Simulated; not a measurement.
Theory: DFT PBE, scalar-relativistic, plane waves, PAW. Several structures of Cu5SnO2 were relaxed, and the powder pattern of one of them was computed from 10° to 70° in 2θ (λ = 1.5406 Å; lines under 1 % are left out).

Cu Kα1 powder pattern (kinematic, no thermal factors).
```
2θ (°)  relative intensity
 13.90                   1
 20.56                   5
 24.91                 100
 29.24                  15
 32.51                  22
 35.00                   3
 40.93                  91
 41.83                  86
 42.56                  19
 47.05                   1
 47.72                  17
 49.30                  30
 52.48                  19
 55.65                   2
 57.89                   3
 60.64                  27
 61.21                  24
 65.30                  13
 66.16                   5
 66.59                   6
 68.72                   2
```

Problem. Which structure gives it?
A. Space group I4/mmm (No. 139), tetragonal, a = 3.792 Å, c = 15.341 Å. Cu on a site of symmetry 2mm has 2 O at 1.97 Å, 4 Cu at 2.68 Å, 2 Cu at 2.93 Å and 2 Sn at 2.93 Å; around Sn lie 4 Cu at 2.68 Å, 2 O at 2.76 Å and 8 Cu at 2.93 Å; O is surrounded by 4 Cu at 1.97 Å and 1 Sn at 2.76 Å; 1 more site not described.
B. Space group P-3m1 (No. 164), trigonal, a = 3.119 Å, c = 13.387 Å. Cu on a site of symmetry 3m is surrounded by 1 O at 2.16 Å and 3 Cu at 2.46 Å; Sn has 6 O at 2.14 Å and 6 Sn at 3.12 Å; around O lie 3 Sn at 2.14 Å and 1 Cu at 2.16 Å; 2 more sites not described.
C. Space group P4/mmm (No. 123), tetragonal, a = 4.316 Å, c = 6.367 Å. Cu on a site of symmetry 2mm is surrounded by 1 O at 2.00 Å, 3 Cu at 2.37–2.46 Å and 2 Sn at 2.94 Å; around Sn lie 4 O at 2.16 Å and 8 Cu at 2.94 Å; O has 2 Cu at 2.00 Å and 2 Sn at 2.16 Å; 1 more site not described.

Solution. C. Its strongest line, at 2θ = 24.91°, has d = λ/(2 sin θ) = 3.572 Å and is the (1 0 1) reflection of the conventional P4/mmm cell with a = 4.316 Å, c = 6.367 Å. The others have their strongest lines at 41.0° (A); 35.8° (B).

The cells needn't be stable.
